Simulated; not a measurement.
# ThPb3 (AuCu3 type): zero-pressure volume and bulk modulus with r²SCAN + D3(BJ)-ATM

The task here is to estimate one member of a computed series from the others.

Program: an electronic-structure code. Level of theory: DFT r²SCAN + D3(BJ)-ATM, scalar-relativistic, plane waves, PAW. These are calculated values, not measurements.

### Starting point

It takes space group Pm-3m (No. 221, cubic). The conventional cell has a = 4.855 Å, b = 4.855 Å, c = 4.855 Å, α = 90.00°, β = 90.00°, γ = 90.00°. Th (site symmetry m-3m) has 12 Pb at 3.43 Å as nearest neighbours. Pb (site symmetry 4/mmm) is surrounded by 4 Th at 3.43 Å and 8 Pb at 3.43 Å.

Coordinates:

```
Th Pb
1.0
     4.85500    0.00000    0.00000
     0.00000    4.85500    0.00000
     0.00000    0.00000    4.85500
Th Pb
1 3
Direct
  0.00000 0.00000 0.00000
  0.00000 0.50000 0.50000
  0.50000 0.50000 0.00000
  0.50000 0.00000 0.50000
```

An earlier run on this cell at PBE gave 2.52 GPa at 28.609 Å³/atom (6×6×6 mesh), metallic.

Set-up of the first run:

File input.yaml:

```yaml
crystal:
  lattice:
    - [4.8549982128, 0.0, 0.0]
    - [0.0, 4.8549982128, 0.0]
    - [0.0, 0.0, 4.8549982128]
  atoms:
    - { symbol: Th, position: [0.0, 0.0, 0.0] }
    - { symbol: Pb, position: [0.0, 0.5, 0.5] }
    - { symbol: Pb, position: [0.5, 0.5, 0.0] }
    - { symbol: Pb, position: [0.5, 0.0, 0.5] }
basis:
  ecutwfc: 500
  ecutrho_ratio: 4
kpoints:
  mp_grid: { grid: [6, 6, 6] }
hamiltonian:
  xc: r2scan
  dispersion: d3bjatm
scf:
  occupations: { method: gaussian, width: 0.05 }
output:
  forces: true
  stress: true
  eigenvalues: true
```

Command:

```console
$ dft run input.yaml --threads 4 --pin off --max-ram 6144MiB --backend cpu --events-out ev --progress --plain --runs-dir out
```

Among the steps run: At the given cell; Stepping to 28.724 Å³/atom; Stepping to 28.866 Å³/atom; Volume × 0.98 of the new zero; Volume × 1.02 of the new zero; Volume × 0.96 of the new zero; Volume × 1.04 of the new zero.

One of the session's tables, all rows but one given; the rest of the session is left out.

It belongs to the step «Energy and pressure against volume». 

| volume (Å³/atom) | energy (meV/atom) | pressure (GPa) |
| --- | --- | --- |
| 27.712 | 10.18 | 2.95 |
| 28.289 | ? | ? |
| 28.866 | 0.00 | 0.00 |
| 29.444 | 2.26 | -1.25 |
| 30.021 | 8.80 | -2.37 |

**Question.** Estimate the row for volume (Å³/atom) = 28.289.

Worked estimate for «energy (meV/atom)». A straight line through the neighbours (27.712, 10.18) and (28.866, 0.00) gives 10.18 + (0.00 − 10.18) × (28.289 − 27.712) / (28.866 − 27.712) = 5.09; a parabola fitted to 3 rows on both sides gives 2.64.

The run gave: energy (meV/atom): 2.47; pressure (GPa): 1.39. In «energy (meV/atom)» the line misses by +2.62 and the parabola by +0.17.

Time and hardware: 8 of the runs behind this (inputs of 4 atoms) took 1.4 to 3.7 s of wall time each (median 3.5 s), on 4 threads of Arm Neoverse V1. Among them: PBE single point, 1.4 s. The hosts were shared, and the program was a development build.
